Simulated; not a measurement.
**What a change of settings does: AgSbTe2**

First run: DFT, r2SCAN, all-electron PAW with datasets made for the crystal, scalar-relativistic.

Command: `dft run input.yaml --threads 1 --pin off --max-ram 3072MiB --backend cpu --events-out ev --progress --plain --runs-dir out` It took 99 s on 1 thread of Intel(R) Xeon(R) Platinum 8488C (Sapphire Rapids), on a shared host, peak memory 1.7 GiB.

```yaml
crystal:
  lattice:
    - [2.1687151628, 1.252108283, 6.9638058238]
    - [-2.1687151628, 1.252108283, 6.9638058238]
    - [0.0, -2.504216566, 6.9638058238]
  atoms:
    - { symbol: Ag, position: [0.5, 0.5, 0.5] }
    - { symbol: Sb, position: [0.0, 0.0, 0.0] }
    - { symbol: Te, position: [0.2463791621, 0.2463791621, 0.2463791621] }
    - { symbol: Te, position: [0.7536208379, 0.7536208379, 0.7536208379] }
kpoints:
  mp_grid: { grid: [10, 10, 10] }
scf:
  occupations: { method: fermi_dirac, width: 0.05 }
hamiltonian:
  xc: r2scan
  pseudopotentials: { kind: all_electron, datasets: crystal }
output:
  forces: true
  stress: true
  eigenvalues: true
  efg: { contact_densities: true }
```

The cell comes from a relaxation on PAW files under the same functional, begun from a database entry that needn't be the ground state.

It converges in 13 SCF iterations at a pressure of -0.02 GPa, largest force 0.003 eV/Å.

The input is then changed:

```diff
   occupations: { method: fermi_dirac, width: 0.05 }
+  mixing: { preconditioner: kerker_dos }
 hamiltonian:
```

Question: What does the second run give?

Answer: It converges in 11 SCF iterations at a pressure of -0.02 GPa, largest force 0.003 eV/Å, free energy 0.0 meV/atom against the first run's. Results part of its log:
```
SCF 1 converged in 11 iterations: F = -690888.787517 eV  dr2 = 2.56e-9
  Residual-converged pass: ⟨swp⟩=3.0  Hψ=7911  notcnv=0  max |occ|·‖R‖ = 6.7e-6 eV (tolerance 6.7e-6 eV)  dr2=2.41e-9  dr2_τ=1.56e-11  dr2_onsite=1.11e-8  max |Δocc| = 1.1e-9
  greatest PAW one-centre occupation: 1.005 electrons in one spin orbital (limit 2), on the Te atom at site 3 (counted from 0), in its partial waves of l = 2
SCF converged after 11 iterations
Free energy (F): -690888.787517 eV
Harris-Foulkes:  -690888.787517 eV  (|F-HF|=1.86e-9)
Internal energy: -690888.779592 eV  (E = F + TS)
E sigma→0 (E₀):  -690888.783555 eV
Entropy (-TS):   -0.007925 eV (-1.981 meV/atom)
Past the cutoff: the bands carry plane waves up to 2.50 times it, of which those up to 1.5 times it add -0.000829 eV an atom, each by itself; the spheres take 0.001278 eV an atom off the energy for waves past 2.50 times it
Past the cutoffs: a stress includes 0.0012 GPa for waves and charges beyond them, in addition to the slope of what the spheres take
In the spheres:  the bands' charges fall short by 3.4e-6 e at most (sound up to 1e-3)
[... lines left out ...]
            electrostatic potential = -7477.729348 V   contact ρ = 946826.190884 e/Å³
  atom   2  Sb V_zz =    +0.023686   η = 0.0000   by run symmetry: allowed
            electrostatic potential = -8409.420970 V   contact ρ = 1347784.332787 e/Å³
  atom   3  Te V_zz =    +1.337366   η = 0.0000   by run symmetry: allowed
            electrostatic potential = -8649.526190 V   contact ρ = 1466091.201470 e/Å³
  atom   4  Te V_zz =    +1.337366   η = 0.0000   by run symmetry: allowed
            electrostatic potential = -8649.526190 V   contact ρ = 1466091.201470 e/Å³
--- Band table (eV; the first three rows and the last of 116) ---
  k-point 0: bands = ["-81.6582", "-44.2978", "-44.2978", "-44.2946", "-25.2241", "-25.2241", "-25.2229", "-25.2229", "-25.2199", "-25.2193", "-25.2161", "-25.2161", "-25.2150", "-25.2150", "-17.9361", "-17.9351", "-17.9351", "-17.9337", "-17.9337", "-0.9083", "0.8930", "3.8242", "7.6908", "7.6908", "8.1365", "8.2876", "8.2876", "10.3499", "10.4619", "10.4619", "10.6541", "11.8194", "11.8194", "13.5000", "13.5000", "13.5740"]
  k-point 1: bands = ["-81.6582", "-44.2978", "-44.2978", "-44.2946", "-25.2241", "-25.2240", "-25.2231", "-25.2229", "-25.2198", "-25.2192", "-25.2161", "-25.2159", "-25.2151", "-25.2149", "-17.9359", "-17.9352", "-17.9347", "-17.9339", "-17.9337", "-0.8165", "0.9238", "3.8373", "7.6288", "7.6982", "8.0957", "8.2644", "8.2748", "9.3548", "10.3671", "10.5853", "10.9762", "11.5875", "11.6809", "13.2669", "13.8327", "14.2358"]
  k-point 2: bands = ["-81.6582", "-44.2979", "-44.2978", "-44.2946", "-25.2239", "-25.2239", "-25.2233", "-25.2229", "-25.2196", "-25.2191", "-25.2160", "-25.2155", "-25.2151", "-25.2147", "-17.9362", "-17.9352", "-17.9343", "-17.9341", "-17.9332", "-0.5484", "1.0070", "3.7960", "7.5239", "7.7013", "7.9046", "8.2073", "8.2622", "8.7367", "9.5373", "10.1512", "10.7936", "11.1612", "12.2061", "13.4999", "14.4724", "14.5735"]
  k-point 115: bands = ["-81.6582", "-44.2978", "-44.2978", "-44.2946", "-25.2235", "-25.2235", "-25.2234", "-25.2234", "-25.2196", "-25.2196", "-25.2158", "-25.2158", "-25.2154", "-25.2154", "-17.9361", "-17.9351", "-17.9351", "-17.9337", "-17.9337", "-0.6525", "0.2972", "4.7082", "7.6116", "7.6831", "7.6831", "8.2834", "8.2834", "9.2105", "10.8077", "10.8077", "11.1721", "11.1721", "12.1994", "13.0126", "14.1317", "14.1317"]
```
